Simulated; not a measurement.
PbS in the h-MgO-type structure, relaxed with r2SCAN. Space group P6_3/mmc (No. 194), hexagonal; a = 4.997 Å, c = 5.997 Å in the conventional setting, 32.42 Å³ an atom. Pb is surrounded by 5 S at 2.89–3.00 Å; S is surrounded by 5 Pb at 2.89–3.00 Å.

The axes x, y and z are those of this cell:
```xyz
4
Lattice="4.9971 0.0000 0.0000 -2.4985 4.3276 0.0000 0.0000 0.0000 5.9971" Properties=species:S:1:pos:R:3 pbc="T T T"
Pb    0.0000    2.8851    1.4993
Pb    2.4985    1.4425    4.4978
S     2.4985    1.4425    1.4993
S     0.0000    2.8851    4.4978
```

Unstrained: r2SCAN gives a direct gap of 1.723 eV at H. With HSE06 the gap is 1.960 eV and direct, at H. Meshes: r2SCAN 6×6×4, HSE06 6×6×4. Strains are changes of length per length, and xy shears are angles. After each strain the atoms were relaxed again with r2SCAN within the symmetry that the strain leaves, so tilts or polar shifts that break it weren't tested; points keep the names that they have in the unstrained zone. Note: simulated data, non-magnetic, for a generated structure that need not be the stable one.

**Question.** Apply biaxial -1.69 % in x and y, z held. How far does the gap move, against the unstrained cell?

**Answer.** r2SCAN: the gap goes from 1.723 to 1.626 eV (-0.097 eV). HSE06: the gap goes from 1.960 to 1.856 eV (-0.104 eV). The r2SCAN energy rises by 7.0 meV an atom.

**Question.** Apply xy shear, engineering strain (angle) -1.41 %. How far does the gap move, against the unstrained cell?

**Answer.** r2SCAN: the gap goes from 1.723 to 1.722 eV (-0.001 eV); least and direct gap lie within 0.04 eV, so its kind isn't settled. The r2SCAN energy rises by 0.0 meV an atom.

Spin-orbit coupling is left out; in compounds of Pb, Bi, Tl or Hg it can lower a gap by up to about 1 eV, split its edges or invert the bands.

The meshes of the hybrids are coarse, so their gaps aren't converged to the digits shown.

Timing: 9 timed runs behind this (inputs of 4 atoms) needed 7.1 s to 6.5 min of wall time each (median 26 s), on 2 to 4 threads of Arm Neoverse N1 (where recorded). Of these: r2SCAN single point (3 runs), 7.1 to 14 s each on 2 to 4 threads; r2SCAN relaxation, 26 s on 2 threads; HSE06 single point (2 runs), 3.4 to 6.5 min each on 2 to 4 threads. This isn't a like-for-like benchmark. Some hosts were shared, so the times are rough. The program was a development build.
